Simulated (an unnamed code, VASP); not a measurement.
# CuO: VASP beside the unnamed code

```
Cu O
1.0
     2.77842    0.00000    0.00000
    -1.38921    2.40619    0.00000
     0.00000    0.00000    2.71160
Cu O
1 1
Direct
  0.00000 0.00000 0.00000
  0.66667 0.33333 0.50000
```

Measurements of this composition are mostly on another form, of space group No. 15.

Alike in both runs: task single point; functional PBE; k mesh 11 × 11 × 10; occupations fermi-dirac, width 0.05 eV; no spin polarisation.

|  | VASP | unnamed code |
| --- | --- | --- |
| version | VASP 6.6.1 | unnamed code |
| potentials or method | VASP PAW PBE potentials, release 64 (Cu, O) | unnamed-code PAW |
| plane-wave cutoff (eV) | 520 | 420 |
| valence electrons in the cell | 17 | 25 |

|  | VASP | unnamed code | unnamed code less VASP |
| --- | --- | --- | --- |
| gap on the k mesh at the Fermi level (eV) | none | none | - |
| pressure (GPa) | 11.8 | 11.5 | -0.28 |
| largest component of the traceless stress (GPa) | 5.41 | 5.43 | +0.015 |

A gap of «none» marks a metal or a gap that the smearing closes. With one functional, cell and mesh, what is left measures potentials, basis and numerics. The two sets of potentials don't hold the same shells in valence.

Caveats: an odd number of electrons without spin polarisation forces a metal; a magnetic or distorted state may lie lower; the run has no spin polarisation; semilocal functionals often make such compounds metallic where correlation or magnetic order opens a gap, which also shifts bond lengths; the pressure holds a Pulay correction of +0.8 GPa for the finite cutoff (unnamed code).

Time and hardware:

- unnamed code: 3.8 s of wall time on 2 threads of an AMD EPYC (Zen 3), started by `dft run input.yaml --threads 2 --pin off --max-ram 5632MiB --backend cpu --events-out ev --progress --plain --runs-dir out`.

Each time is that of a single run on a shared host, so it is rough. A run may also have computed things that aren't shown. The unnamed code was a development build. These times show the scale of the cost.
